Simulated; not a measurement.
This log comes from an electronic-structure code, run on InGaN₂ as one 4-atom ordering (R3m) on the zincblende lattice. The geometry is the r2SCAN minimum.

The cell given to it:
```xyz
4
Lattice="1.6771 0.9683 5.5235 -1.6771 0.9683 5.5235 0.0000 -1.9366 5.5235" Properties=species:S:1:pos:R:3 pbc="T T T"
Ga    1.6771    0.9683    5.5064
In    0.0000    0.0000    8.2765
N     0.0000    0.0000    6.1048
N     0.0000    0.0000   14.6343
```

Main lines of the log:
```
Pseudopotential: Ga, paw, valence charge 13, recommended cutoff 420 eV (normal)
Pseudopotential: In, paw, valence charge 13, recommended cutoff 420 eV (normal)
Pseudopotential: N, paw, valence charge 5, recommended cutoff 420 eV (normal)
Functional definition: HSE06
Crystal: 4 atoms, lattice volume = 53.820 Å³
Basis set: ecut = 420 eV, 1075 PW (Γ)
Bands: 22, of which v1, the nominal top of the filled ones, is band 18 counted from 1 (17 counted from 0)
Symmetry: 6 space group operations
Space group: R3m (ITA 160)
k-points: 32 of 216 (time reversal used)
Exchange kernel: α = 0.2500, screened, ω = 0.2079 Å⁻¹, Wigner–Seitz truncation, v(0) = 1045.5126 eV·Å³, q-mesh 6×6×6
preconditioner: auto → none  [insulator: Δε(μ)=1.202 eV  ℏωp=30.4 eV]
hybrid outer 1: dexx = +1.792e-2 eV, tail = 4.51e-5 eV
hybrid outer 2: dexx = +7.241e-7 eV, tail = 2.63e-8 eV, Δε = 2.40e-3 eV
hybrid SCF converged: 2 outer / 11 inner (+5 warm-up)
Free energy (F): -10153.459481 eV
Fermi energy:    8.967759 eV
--- Per-component energies (eV) ---
  E_band       = -80.603765
  E_kinetic    = 620.197039
  E_local      = -3254.759020
  E_nonlocal   = 889.303840
  E_hartree    = 1410.122285
  E_xc         = -321.763548
  E_vxc        = -246.169251
  E_exx        = -107.716414
  E_paw        = -6386.461354
  E_vpaw       = -693.988639
  E_ewald      = -3002.961598
  E_core_change = 0.579181
--- G₀W₀: contour deformation, 7 samples at zero and on the imaginary axis and 2 off it, 216 q-points, 295 empty bands' worth ---
    ik  band        ε_KS         Σx   Σc(E_QP)       V_xc       Z   E_QP_lin       E_QP  E_QP is
     0    17      8.9678   -22.8960     2.5437   -20.2652  0.7693     8.8805     8.8807  root
     0    18      8.9678   -22.8960     2.5437   -20.2652  0.7693     8.8805     8.8807  root
     0    19     10.2178   -11.0374    -3.2846   -14.4417  0.8088    10.3378    10.3374  root
     0    20     13.9204    -9.3380    -4.3587   -13.8139  0.8084    14.0378    14.0375  root
     1    17      8.4667   -22.4905     2.4893   -19.8882  0.7694     8.3534     8.3537  root
     1    18      8.5515   -22.5515     2.6427   -19.8018  0.7678     8.4443     8.4446  root
     1    19     11.9686   -11.7774    -3.3854   -15.3554  0.7949    12.1619    12.1612  root
     1    20     15.1664    -9.5884    -4.5835   -14.3231  0.7957    15.3181    15.3175  root
     3    17      6.6516   -21.0370     2.9259   -17.9424  0.7580     6.4822     6.4830  root
     3    18      7.3540   -21.5104     2.9240   -18.4490  0.7608     7.2161     7.2165  root
     3    19     14.3570    -8.4259    -4.2726   -12.7848  0.8009    14.4434    14.4432  root
     3    20     15.1267    -8.4516    -4.3457   -12.8337  0.8010    15.1630    15.1630  root
     4    17      8.5399   -22.5404     2.5002   -19.9333  0.7695     8.4328     8.4330  root
     4    18      8.7123   -22.7078     2.6036   -20.0042  0.7685     8.6121     8.6124  root
     4    19     11.9439   -11.4826    -3.4778   -15.1427  0.7969    12.1267    12.1261  root
     4    20     15.0026    -9.4705    -4.5218   -14.1312  0.7962    15.1420    15.1416  root
     9    17      8.0366   -22.0796     2.6433   -19.3137  0.7668     7.9137     7.9140  root
     9    18      8.2342   -22.3221     2.7114   -19.4927  0.7666     8.1158     8.1161  root
     9    19     13.1252    -9.7433    -4.0746   -13.9454  0.8029    13.2529    13.2526  root
     9    20     14.3292    -8.2561    -4.1994   -12.4903  0.8106    14.3640    14.3640  root
    12    17      7.8302   -21.8405     2.6986   -19.0196  0.7651     7.7076     7.7080  root
    12    18      8.0105   -22.1217     2.7562   -19.2419  0.7656     7.8867     7.8870  root
    12    19     12.8374    -8.1035    -3.8940   -12.0023  0.8190    12.8423    12.8423  root
    12    20     13.7945    -9.1177    -4.2791   -13.4882  0.8133    13.8861    13.8859  root
    13    17      8.9046   -22.8396     2.5670   -20.1827  0.7690     8.8146     8.8148  root
    13    18      8.9046   -22.8396     2.5670   -20.1827  0.7690     8.8146     8.8148  root
    13    19     10.9579   -12.0433    -3.1017   -15.3107  0.7997    11.1241    11.1235  root
    13    20     13.8465    -9.4511    -4.3438   -13.9184  0.8060    13.9704    13.9701  root
    18    17      8.0017   -21.9254     2.6308   -19.1616  0.7669     7.8683     7.8687  root
    18    18      8.7225   -22.7274     2.6111   -20.0179  0.7683     8.6240     8.6242  root
    18    19     12.5332   -11.2306    -3.7247   -15.1482  0.7925    12.7268    12.7260  root
    18    20     14.6556    -9.7361    -4.4256   -14.3092  0.7925    14.8037    14.8032  root
    26    17      8.7598   -22.7083     2.6241   -19.9893  0.7682     8.6647     8.6650  root
    26    18      8.7598   -22.7083     2.6241   -19.9893  0.7682     8.6647     8.6650  root
    26    19     11.9851   -11.3679    -3.5727   -15.1318  0.7941    12.1771    12.1763  root
    26    20     13.5934    -9.8969    -4.2559   -14.2957  0.8001    13.7368    13.7363  root
  […]
```

The points are ik 0 = (0, 0, 0) (Γ), ik 1 = (0, 0, 1/6), ik 3 = (0, 0, -1/2), ik 4 = (0, 1/6, 1/6), ik 9 = (0, 1/3, 1/3), ik 12 = (0, -1/2, -1/2), ik 13 = (1/6, 1/6, 1/6), ik 18 = (1/6, 1/3, 1/3), ik 26 = (1/3, 1/3, 1/3), ik 29 = (1/3, -1/2, -1/2), ik 31 = (-1/2, -1/2, -1/2); band 18 is the last filled one.

Q: What input produced it? Give the YAML.

A:
```yaml
crystal:
  # lattice and atoms as above
kpoints:
  mp_grid: { grid: [6, 6, 6] }
hamiltonian:
  xc: hse06
scf:
  occupations: { method: fixed }
gw:
  n_empty_bands: 295
  ecut_chi: 180
  qp_bands: [v2, c2]
  qp_kpoints: band_edges
  screening: { model: contour_deformation }
```
The exchange loop and the term E_exx show exact exchange. The quasiparticle table needs the gw block. Not every key shows in the log; this is the file that was used.

It took 110 s on 1 × NVIDIA H100 80GB HBM3 with 2 threads of AMD EPYC 7R13 Processor (Zen 3), with other jobs on the host, load about 3.7 per core; peak host memory 2.6 GiB.

Simulation only: spin-unpolarised, and no claim that this is the phase found in nature.

Spin-orbit coupling is left out, which matters wherever the heavy atoms make up the band edges.
